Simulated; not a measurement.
A plane-wave DFT run (scalar-relativistic PAW potentials unless the input names others): input and command.

```yaml
crystal:
  lattice:
    - [2.7547667333, 0.0, 0.0]
    - [-1.3773833667, 2.3856979726, 0.0]
    - [0.0, 0.0, 32.0]
  atoms:
    - { symbol: Ni, position: [0.0, 0.0, 0.5] }
    - { symbol: O, position: [0.3333333333, 0.6666666667, 0.5303298217] }
    - { symbol: O, position: [0.6666666667, 0.3333333333, 0.4696701783] }
  periodic: [true, true, false]
basis:
  ecutwfc: 420
kpoints:
  mp_grid: { grid: [12, 12, 1], kspacing: 0.3 }
hamiltonian:
  xc: pbe
  dispersion: d3bj
scf:
  occupations: { method: gaussian, width: 0.02 }
  max_iter: 75
output:
  forces: true
  eigenvalues: true
  stress: true
```

```bash
dft run input.yaml --threads 2 --pin off --max-ram 5120MiB --backend cpu --events-out ev --progress --plain --runs-dir out
```

**Question.** Will this input run?

**Answer.** The program refuses it, because of a mesh typed together with a spacing (kpoints.mp_grid.kspacing: not typed → 0.3). Without that key it is accepted.

Abridged log:
```
Error: invalid value for `kpoints.mp_grid.kspacing`: mutually exclusive with `grid` — set one or the other
```